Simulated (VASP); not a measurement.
ZnCdSe2:

```
Zn Cd Se
1.0
     4.05264    0.00000    0.00000
    -2.02632    3.50969    0.00000
     0.00000    0.00000    7.53005
Zn Cd Se
1 1 2
Cartesian
  0.0000 0.0000 6.4244
  0.0000 0.0000 2.3909
  0.0000 2.3398 6.4649
  0.0000 2.3398 1.8111
```

The cell was built by a generator and needn't be a form met in nature.

- Program: VASP 6.6.1
- Task: relaxation of cell and atoms
- Functional: PBE
- Potentials or basis: VASP PAW PBE potentials, release 64 (Zn, Cd, Se)
- Cutoff: 520 eV
- k mesh: 4 × 4 × 2
- Occupations: gaussian, width 0.15 eV
- Spin: no spin polarisation

At the start: pressure 12.8 GPa; volume 26.78 Å³/atom.

Where does the relaxation end?

Over 11 steps the energy falls by 340.8 meV/atom and the volume is 38.49 Å³/atom (+43.8 %); space group P3m1 (No. 156, to 0.05 Å).

Step by step:
```csv
step,energy change (eV),largest force (eV/Å),pressure (GPa),volume (Å³)
1,0.0000,1.9175,12.83,107.10
2,-0.8275,0.7790,-3.05,143.91
3,-0.9327,0.8369,-0.25,132.12
4,-1.1386,0.4696,0.13,134.50
5,-1.2681,0.3040,0.91,136.93
6,-1.1636,0.6650,4.37,140.69
7,-1.2878,0.3772,1.99,138.39
8,-1.3466,0.0715,-0.52,152.48
9,-1.3493,0.0841,-0.31,150.40
10,-1.3589,0.0578,-0.32,152.30
11,-1.3633,0.0434,-0.13,153.98
```

Final structure:
```
Zn Cd Se
1.0
     4.22803    0.00000    0.00000
    -2.11401    3.66158    0.00000
     0.00000    0.00000    9.94603
Zn Cd Se
1 1 2
Direct
  0.00000 0.00000 0.84737
  0.00000 0.00000 0.33515
  0.33333 0.66667 0.82368
  0.33333 0.66667 0.26355
```

Caveat: the k mesh is coarse (spacing up to 0.45 Å⁻¹), so the values aren't converged; the volume moved by over 15 % at a fixed basis, so the end points are rough.

Time and hardware: the PBE cell relaxation behind this (4 atoms in its input) needed 61 s (wall time) on one MPI rank of Intel Xeon Platinum 8488C (Sapphire Rapids). The command was `mpirun -np 1 vasp_std > vasp.out`. The host was shared with other jobs.
